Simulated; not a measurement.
Cu Kα1 powder pattern (kinematic, no thermal factors).
| 2θ (°) | relative intensity |
| --- | --- |
| 18.75 | 12 |
| 27.17 | 9 |
| 33.22 | 100 |
| 47.36 | 39 |
| 48.01 | 34 |
| 51.98 | 5 |
| 56.03 | 1 |
| 58.51 | 6 |
| 59.63 | 18 |
| 65.67 | 3 |
| 69.73 | 12 |
| 76.84 | 1 |
| 78.97 | 14 |
| 79.94 | 15 |
| 85.35 | 1 |
| 87.68 | 5 |
| 89.12 | 13 |
| 89.60 | 6 |

The pattern is computed from a structure relaxed with DFT PBE, scalar-relativistic, plane waves, PAW. No spin polarisation. Its elements are As, S.

Question: Give the structure.

Answer: As$_{2}$S.
Space group P-3m1 (No. 164). a = 3.787 Å, b = 3.787 Å, c = 4.729 Å, α = 90.00°, β = 90.00°, γ = 120.00°
| atom | site | symmetry | x | y | z |
| --- | --- | --- | --- | --- | --- |
| As | 2d | 3m. | 0.3333 | 0.6667 | 0.3495 |
| S | 1a | -3m. | 0.0000 | 0.0000 | 0.0000 |

A pattern alone doesn't exclude other cells with like lines; this is the one computed.

Another cell of As2S relaxed alike, in P2_1, lies 93 meV/atom lower, so this cell isn't the stable form at this level.

The cell was found from a structure generator's guess, not taken from experiment.

Wall-clock times, where recorded: PBE single point (3 atoms), 21 s; PBE cell relaxation (2 runs, 3 to 6 atoms), 14 s to 2.7 min each. They ran on one thread of AMD EPYC 9R45 (Zen 5). Each time covers all that its run computed. The hosts were shared, and the program was a development build.
